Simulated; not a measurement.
Theory: DFT PBE, scalar-relativistic, plane waves, PAW. All cells share a 420 eV cutoff and Γ-centred k meshes spaced at most about 0.3 Å⁻¹ (about 0.25 or finer for metals, 2π included). No spin polarisation in the final relaxations.

Temperature and zero-point effects are left out. All come from trial cells, and lower structures may exist.

Question: These unrelaxed guesses for HfS₂ are each relaxed within their symmetry. Order them by the energy at which they end, lowest first.
A.

Space group C2/m (No. 12). a = 5.412 Å, b = 4.443 Å, c = 6.391 Å, α = 90.00°, β = 108.31°, γ = 90.00°
```csv
atom,site,symmetry,x,y,z
Hf,2d,2/m,0.0000,0.5000,0.5000
S,2c,2/m,0.0000,0.0000,0.5000
S,2a,2/m,0.0000,0.0000,0.0000
```

B.

Space group Pmm2 (No. 25). a = 4.229 Å, b = 4.588 Å, c = 3.830 Å, α = 90.00°, β = 90.00°, γ = 90.00°
```tsv
atom	site	symmetry	x	y	z
Hf	1c	mm2	0.5000	0.0000	0.3719
S	1a	mm2	0.0000	0.0000	0.3776
S	1c	mm2	0.5000	0.0000	0.8724
```

C.

Space group I4/mmm (No. 139). a = 4.635 Å, b = 4.635 Å, c = 7.272 Å, α = 90.00°, β = 90.00°, γ = 90.00°
```
atom  site  symmetry       x       y       z
  Hf    2a     4/mmm  0.0000  0.0000  0.0000
   S    4d      -4m2  0.0000  0.5000  0.2500
```

D.

Space group P6mm (No. 183). a = 3.974 Å, b = 3.974 Å, c = 5.818 Å, α = 90.00°, β = 90.00°, γ = 120.00°
```tsv
atom	site	symmetry	x	y	z
Hf	1a	6mm	0.0000	0.0000	0.6686
S	2b	3m.	0.3333	0.6667	0.4878
```

Answer: C (ends in Fm-3m, fluorite type, 0 meV/atom), A (ends in P4/mmm, 65 meV/atom), B (ends in P4/mmm, 0.70 eV/atom), D (ends in P6mm, 0.80 eV/atom).

These runs have no spin–orbit coupling, which can matter for Hf. Cells relaxed within their symmetry can be saddle points. Some structure types and database cells were kept out of the candidates from the start, so a known form may be missing.

Time and hardware: 4 of the runs behind this (PBE cell relaxation; inputs of 3 atoms) took 1.8 to 15 min of wall time each, on one thread of Intel Xeon at 2.5 GHz (Skylake/Cascade Lake). Launch command: `dft run input.yaml --threads 1 --pin off --max-ram 2560MiB --backend cpu --events-out ev --progress --plain --runs-dir out`. The hosts were shared, and the program was a development build.
